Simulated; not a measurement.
Computed with DFT PBE, scalar-relativistic, plane waves, PAW. All cells share a 420 eV cutoff and Γ-centred k meshes spaced about 0.3 Å⁻¹ or finer (0.25 for metals, 2π included). No spin polarisation in the final relaxations.

Temperature and zero-point effects are left out. All come from trial cells, and lower structures may exist.

**Question.** Order these relaxed structures of Sc4As3 by energy, lowest first, with the energy over the lowest of them.
A.

```
CELL_PARAMETERS angstrom
-4.08910 4.08910 4.08910
4.08910 -4.08910 4.08910
4.08910 4.08910 -4.08910
ATOMIC_POSITIONS crystal
Sc 0.50000 0.00000 0.36042
Sc 0.63958 0.63958 0.63958
Sc 0.00000 0.36042 0.50000
Sc 0.36042 0.50000 0.00000
Sc 0.86042 0.50000 0.00000
Sc 0.50000 0.00000 0.86042
Sc 0.00000 0.86042 0.50000
Sc 0.13958 0.13958 0.13958
As 0.37500 0.25000 0.62500
As 0.62500 0.37500 0.25000
As 0.25000 0.62500 0.37500
As 0.75000 0.87500 0.12500
As 0.12500 0.75000 0.87500
As 0.87500 0.12500 0.75000
```

B.

```
CELL_PARAMETERS angstrom
-2.70553 2.70553 5.38414
2.70553 -2.70553 5.38414
2.70553 2.70553 -5.38414
ATOMIC_POSITIONS crystal
Sc 0.25350 0.25350 0.00000
Sc 0.74650 0.74650 0.00000
Sc 0.50000 0.00000 0.50000
Sc 0.00000 0.50000 0.50000
As 0.50000 0.50000 0.00000
As 0.75000 0.25000 0.50000
As 0.25000 0.75000 0.50000
```

C.

```
CELL_PARAMETERS angstrom
5.40125 0.00000 0.00000
0.00000 5.40125 0.00000
0.00000 0.00000 5.40125
ATOMIC_POSITIONS crystal
Sc 0.00000 0.50000 0.50000
Sc 0.50000 0.00000 0.50000
Sc 0.50000 0.50000 0.00000
Sc 0.00000 0.00000 0.00000
As 0.50000 0.00000 0.00000
As 0.00000 0.50000 0.00000
As 0.00000 0.00000 0.50000
```

D.

```
CELL_PARAMETERS angstrom
3.80406 -5.38211 0.00000
3.80406 5.38211 0.00000
0.00000 0.00000 3.84108
ATOMIC_POSITIONS crystal
Sc 0.24877 0.24877 0.50000
Sc 0.75123 0.75123 0.50000
Sc 0.75121 0.24879 0.00000
Sc 0.24879 0.75121 0.00000
As 0.50000 0.00000 0.50000
As 0.00000 0.50000 0.50000
As 0.00000 0.00000 0.00000
```

**Answer.** A (0 meV/atom), D (89 meV/atom), B (100 meV/atom), C (124 meV/atom). Forms: A I-43d; D Cmmm; B I4/mmm; C Pm-3m. Counting As atoms around Sc (those within 1.25 times the shortest such distance or 1.15 times the sum of covalent radii; a slash parts the counts of unlike sites): A has Sc 6; D has Sc 4/5; B has Sc 4/5; C has Sc 4/6.

The k mesh leaves some 4 meV/atom of noise in the energy of each metallic cell. A magnetic state wasn't ruled out in cells without spin, among them Pm-3m. With atoms moved at random, I-43d, Cmmm and I4/mmm came back. Without a clear test, and held by symmetry: Pm-3m. Some candidate types were left out of the draw beforehand, so a known form may be missing.

Run times: 8 of the runs behind this (PBE cell relaxation; inputs of 7 to 14 atoms) needed 16 s to 2.4 min of wall time each (median 35 s), on one thread of Intel Xeon 6975P-C (Granite Rapids). Launch command: `dft run input.yaml --threads 1 --pin off --max-ram 2560MiB --backend cpu --events-out ev --progress --plain --runs-dir out`. The hosts were shared, and the program was a development build.
